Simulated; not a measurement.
# YSb: a single-point run

The task is a single-point run on YSb. The structure is shown as the input types it. The cell is built on a prototype (CsCl type) and needn't be the phase found in nature.

Program: an electronic-structure code. Level of theory: density functional or hybrid calculation with the settings of its input, plane waves (as first typed). These are calculated values, not measurements.

1 further run of the same task is left out (it didn't finish).

### Step 1. The system as given

The structure is cubic, space group Pm-3m (No. 221). The conventional cell has a = 3.802 Å, b = 3.802 Å, c = 3.802 Å, α = 90.00°, β = 90.00°, γ = 90.00°. Y (site symmetry m-3m) has 8 Sb at 3.29 Å as nearest neighbours. Sb (site symmetry m-3m) is surrounded by 8 Y at 3.29 Å.

Structure file:

```xyz
2
Lattice="3.8024 0.0000 0.0000 0.0000 3.8024 0.0000 0.0000 0.0000 3.8024" Properties=species:S:1:pos:R:3 pbc="T T T"
Y     0.0000    0.0000    0.0000
Sb    1.9012    1.9012    1.9012
```

### Step 2. The run

Input file input.yaml:

```yaml
crystal:
  lattice:
    - [3.80243245, 0.0, 0.0]
    - [0.0, 3.80243245, 0.0]
    - [0.0, 0.0, 3.80243245]
  atoms:
    - { symbol: "Y", position: [0.0, 0.0, 0.0] }
    - { symbol: Sb, position: [0.5, 0.5, 0.5] }
kpoints:
  mp_grid: { grid: [4, 4, 4] }
hamiltonian:
  xc: hse06
scf:
  occupations: { method: fermi_dirac, width: 0.02 }
  n_extra_bands: 4
  convergence: { dr2_threshold: 0.01 }
  max_iter: 95
output:
  forces: true
  stress: true
  eigenvalues: true
```

Launch:

```
$ dft run input.yaml --threads 4 --pin off --max-ram 3686MiB --backend cpu --events-out ev --progress --plain --runs-dir out
```

**Question.** How will this run end, and is anything wrong with its input?

This run ends as converged, with warnings (filled band counts differ across k points, force scf threshold loose, stress exchange threshold loose). Its log warns: «scf.convergence.dr2_threshold = 1e-2 eV is looser than this run's default, which is 1e-7 eV or tighter. The error in the forces grows as the threshold's square root ...»

The threshold asked is loose, but the program put off the close and ended at dr2 = 5.9e-10, so little accuracy was lost here.

Run again and compare: delete scf.convergence.dr2_threshold (the default then holds).

Cost: of two timed runs behind this (inputs of 2 atoms), the shorter needed 47 s of wall time and the longer 51 s, on 4 threads (processor not recorded). Of these: HSE06 single point, 47 s. The program was a development build.
